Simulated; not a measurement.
Input

```yaml
crystal:
  lattice:
    - [2.778257693, 0.0, 0.0]
    - [-1.3891288465, 2.4060417404, 0.0]
    - [0.0, 0.0, 9.7527599219]
  atoms:
    - { symbol: Ta, position: [0.0, 1.0, 1.0] }
    - { symbol: Ta, position: [0.0, 0.0, 0.5] }
    - { symbol: Ta, position: [0.3333333333, 0.6666666667, 0.25] }
    - { symbol: Ta, position: [0.6666666667, 0.3333333333, 0.75] }
hamiltonian:
  xc: lda
  pseudopotentials:
    kind: paw
    paw:
      Ta: "pseudopotentials/Ta.paw"
basis:
  ecutwfc: 420
  fft_grid_basis: typed
kpoints:
  mp_grid: { grid: [14, 14, 4], shift: [0, 0, 0] }
magnetization:
  spin_polarized: false
scf:
  occupations: { method: fermi_dirac, width: 0.1 }
  lower_state_search: "off"
output:
  stress: true
  write_density: true
  write_potential: true
  elf: true
  volumetric_format: npy
```

and its output:

```
Warning: the record states the generating functional pbe (its physics header spells it `PBE`), which answers neither for hamiltonian.xc's functional nor for the lda family's — results may be inconsistent (PPs are generated against a specific XC)
Engine: dft, x86_64-unknown-linux-gnu
Pseudopotentials: kind: paw
Pseudopotential: Ta, paw, valence charge 13, recommended cutoff 420 eV (normal) 
Functional definition: SPW92
  exchange = slater_x
  correlation = pw_c
Crystal: 4 atoms, lattice volume = 65.193 Å³
Basis set: ecut = 420 eV, 1293 PW (Γ)
Bands: 32, of which v1, the nominal top of the filled ones, is band 26 counted from 1 (25 counted from 0)
Symmetry: 24 space group operations
Space group: P63/mmc (ITA 194), of the structure as read, at distance tolerance 4.0e-5 Å
k-points: 72 of 784
Non-local potential: Ta, projectors of the file, l = 0: 3, l = 1: 2, l = 2: 2, l = 3: 1
PAW form: soft (Blöchl's): semilocal exchange-correlation on the pseudo side does not see the compensation charge
PAW frozen core: Ta, regenerated for the run's functional, and the local potential with it (the file was generated under x = pbe(κ = 0.804, μ = 0.2195149727645171), c = pbe(β = 0.06672455060314922))
PAW one-centre angular grid: Ta, 590 points (default); XC on 64 Gauss nodes
Initial density: superposition of atomic densities (neutral atoms: chi_scale 0, normalization atom), corrected by the library's trained network
Initial wavefunctions: pseudopotential atomic-orbital guess
Functional: x = slater, c = lda
SCF iter   1: F=—  HF=-38729.024661 eV  |F-HF|=—  |Δ(HF+E_count)|=         —  Δρ=7.97e-3  dr2=5.10e-2  ethr=1.77e-3  ⟨swp⟩=4.4  Hψ=9015  notcnv=0
SCF iter   2: F=—  HF=-38729.015415 eV  |F-HF|=—  |Δ(HF+E_count)|=   9.25e-3  Δρ=4.59e-3  dr2=1.19e-2  ethr=9.80e-5  ⟨swp⟩=1.0  Hψ=2881  notcnv=0
SCF iter   3: F=—  HF=-38729.011762 eV  |F-HF|=—  |Δ(HF+E_count)|=   3.65e-3  Δρ=1.51e-3  dr2=2.78e-3  ethr=2.29e-5  ⟨swp⟩=2.2  Hψ=2941  notcnv=0
SCF iter   4: F=—  HF=-38729.011219 eV  |F-HF|=—  |Δ(HF+E_count)|=   5.44e-4  Δρ=2.28e-4  dr2=2.88e-5  ethr=5.34e-6  ⟨swp⟩=2.0  Hψ=2815  notcnv=0
SCF iter   5: F=—  HF=-38729.011213 eV  |F-HF|=—  |Δ(HF+E_count)|=   5.88e-6  Δρ=4.45e-5  dr2=1.00e-6  ethr=5.53e-8  ⟨swp⟩=2.0  Hψ=2982  notcnv=0
SCF iter   6: F=-38729.011212 eV  HF=-38729.011212 eV  |F-HF|=4.35e-9  |Δ(HF+E_count)|=   1.95e-7  Δρ=5.13e-6  dr2=1.20e-8  ethr=1.92e-10  ⟨swp⟩=10.4  Hψ=15715  notcnv=0
SCF 1 converged in 6 iterations: F = -38729.011212 eV  dr2 = 1.20e-8
SCF converged after 6 iterations
Free energy (F): -38729.011212 eV
Harris-Foulkes:  -38729.011212 eV  (|F-HF|=4.35e-9)
Internal energy: -38728.865998 eV  (E = F + TS)
E sigma→0 (E₀):  -38728.938605 eV
Entropy (-TS):   -0.145215 eV (-36.304 meV/atom)
Fermi energy:    20.927602 eV
--- Per-component energies (eV) ---
  E_band       = -311.067906
  E_kinetic    = 1483.410463
  E_local      = -1995.319331  (includes V_loc(G=0)·N_el)
  E_nonlocal   = 87.716467
  E_hartree    = 706.325261
  E_xc         = -873.384227
  E_vxc        = -823.975800  (∫ρ·V_xc dr)
  E_paw        = -32598.571875  (= ΣΔE_a)
  E_vpaw       = -475.551554  (= ΣTr[D̂ρ^β])
  E_aug_tail   = 0.000555  (compensation charges beyond the density's cutoff)
  E_ewald      = -5540.078922
  E_core_change = 1.035611  (= ΣΔE_core)
  E_smearing   = -0.145215  (= −TS)
  E_closure    = 0.000000  (closes the sum)
  Σ components = -38729.011212   (vs F -38729.011212, Δ=0.00e0)
--- Stress (GPa, compression-positive) ---
       20.050435       0.000000       0.000000
       -0.000000      20.050435       0.000000
        0.000000       0.000000      20.494175
  P = ⅓ Tr σ = 20.1983 GPa (201.983 kbar)
--- Band table (eV; the first three rows and the last of 72) ---
  k-point 0: bands = ["-46.3269", "-46.2941", "-46.2142", "-46.1807", "-13.6210", "-12.9918", "-12.9271", "-12.2376", "-12.1726", "-12.1726", "-12.1329", "-12.1329", "-12.0497", "-12.0497", "-12.0089", "-12.0089", "12.2768", "14.3735", "14.4152", "15.5723", "19.6683", "19.6723", "20.3027", "21.2801", "21.2801", "21.4130", "21.4130", "21.5858", "21.8058", "21.8058", "21.9699", "21.9699"]
  k-point 1: bands = ["-46.3231", "-46.3004", "-46.2078", "-46.1846", "-13.5726", "-13.2207", "-12.6895", "-12.2949", "-12.1681", "-12.1681", "-12.1408", "-12.1408", "-12.0416", "-12.0416", "-12.0136", "-12.0136", "12.4440", "13.6199", "15.0346", "15.5411", "19.7484", "19.9288", "20.2117", "21.2633", "21.3195", "21.3195", "21.4299", "21.4299", "21.7759", "21.7759", "21.9093", "21.9093"]
  k-point 2: bands = ["-46.3129", "-46.3129", "-46.1950", "-46.1950", "-13.4332", "-13.4332", "-12.4557", "-12.4557", "-12.1560", "-12.1560", "-12.1560", "-12.1560", "-12.0261", "-12.0261", "-12.0261", "-12.0261", "12.9195", "12.9195", "15.4003", "15.4003", "19.9859", "19.9859", "20.5540", "20.5540", "21.4038", "21.4038", "21.4038", "21.4038", "21.7969", "21.7969", "21.7969", "21.7969"]
  k-point 71: bands = ["-46.1269", "-46.1269", "-46.0466", "-46.0466", "-13.4215", "-13.4215", "-13.2940", "-13.2940", "-13.1578", "-13.1578", "-13.0045", "-13.0045", "-12.5985", "-12.5985", "-12.5126", "-12.5126", "17.4889", "17.4889", "18.2178", "18.2178", "18.8437", "18.8437", "18.9965", "18.9965", "20.4166", "20.4166", "20.4432", "20.4432", "22.4680", "22.4680", "23.7057", "23.7057"]
```

Time and hardware: the run behind this (4 atoms in its input) took 2.6 s (wall time) on 2 threads (processor not recorded). The program was a development build.
